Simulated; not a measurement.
## Polymorphs of TbS

Method: DFT PBE, scalar-relativistic, plane waves, PAW, and for the lanthanide a 4f-in-core norm-conserving potential. All cells share a 690 eV cutoff and Γ-centred k meshes spaced at most about 0.3 Å⁻¹ (about 0.25 or finer for metals, 2π included). No spin polarisation.

Energies over the elements count from the elements' standard structures at the same level, with no fitted energy shifts.

All energies are static (0 K, no zero-point motion). The comparison covers the computed candidates alone. In Fm-3m, Pm-3m, F-43m an odd number of valence electrons (the lanthanide is held trivalent, its 4f shell in the core) allows no gap without spin; another valence of the lanthanide, a larger cell or a magnetic state could open one. The reference form of S is held partly by dispersion forces, which this level lacks.

Invented guesses and database cells were relaxed alike, and ends that match in structure were merged. ΔE counts from the first row. Coordination counts S atoms around Tb (those within 1.25 times the shortest such distance or 1.15 times the sum of covalent radii, 1.27 where that leaves under three). The ends were matched against large subsets of the Crystallography Open Database and the Materials Project, so a missing match doesn't prove that a structure is unreported.

```json
{"#": "1", "reached from": "a cell as deposited in COD", "type and space group": "rock salt, Fm-3m (No. 225)", "atoms": "2", "Å³/atom": "21.3", "coordination": "Tb 6", "ΔE (meV/atom)": "0", "gap on mesh (eV)": "0.00", "in databases": "COD", "checks": "no imaginary mode at Γ (other wave vectors untested)"}
{"#": "2", "reached from": "SrHg type (Pm-3m)", "type and space group": "caesium chloride, Pm-3m (No. 221)", "atoms": "2", "Å³/atom": "19.9", "coordination": "Tb 8", "ΔE (meV/atom)": "350", "gap on mesh (eV)": "0.00", "in databases": "no match", "checks": "-"}
{"#": "3", "reached from": "SiGe type (F-43m)", "type and space group": "zinc blende, F-43m (No. 216)", "atoms": "2", "Å³/atom": "28.9", "coordination": "Tb 4", "ΔE (meV/atom)": "430", "gap on mesh (eV)": "0.00", "in databases": "no match", "checks": "-"}
{"#": "4", "reached from": "random cell", "type and space group": "P6/mmm (No. 191)", "atoms": "4", "Å³/atom": "27.7", "coordination": "Tb 6", "ΔE (meV/atom)": "1372", "gap on mesh (eV)": "0.00", "in databases": "no match", "checks": "-"}
```

The lowest: Space group Fm-3m (No. 225), cubic, a = 5.546 Å. Around Tb lie 6 S at 2.77 Å; S has 6 Tb at 2.77 Å. Its energy over the elements is −2.00 eV/atom. It is a structure that the Crystallography Open Database (COD) lists.

```cif
data_structure
_symmetry_space_group_name_H-M 'Fm-3m'
_symmetry_Int_Tables_number 225
_cell_length_a 5.5455
_cell_length_b 5.5455
_cell_length_c 5.5455
_cell_angle_alpha 90.000
_cell_angle_beta 90.000
_cell_angle_gamma 90.000
_cell_volume 170.54
loop_
_atom_site_label
_atom_site_type_symbol
_atom_site_symmetry_multiplicity
_atom_site_Wyckoff_symbol
_atom_site_fract_x
_atom_site_fract_y
_atom_site_fract_z
_atom_site_occupancy
Tb1 Tb 4 a 0.00000 0.00000 0.00000 1
S1 S 4 b 0.50000 0.00000 0.00000 1
```

The second: Space group Pm-3m (No. 221), cubic, a = 3.413 Å. Around Tb lie 8 S at 2.96 Å and 6 Tb at 3.41 Å; around S lie 8 Tb at 2.96 Å and 6 S at 3.41 Å. Counting S atoms around Tb, the first has Tb 6 and the second has Tb 8. Shaken at random and relaxed again, row 1 came back. Cells without such a test can be saddle points. Some structure types and database cells were kept out of the candidates from the start, so a known form may be missing.

The lanthanide is trivalent by construction, without f bands, f moments or other valences. The reference runs of the other elements, and any phases without the lanthanide, used 420 eV, which shifts energies against them by under 10 meV/atom. The lanthanide's reference is the lowest of its hcp, dhcp and fcc cells.
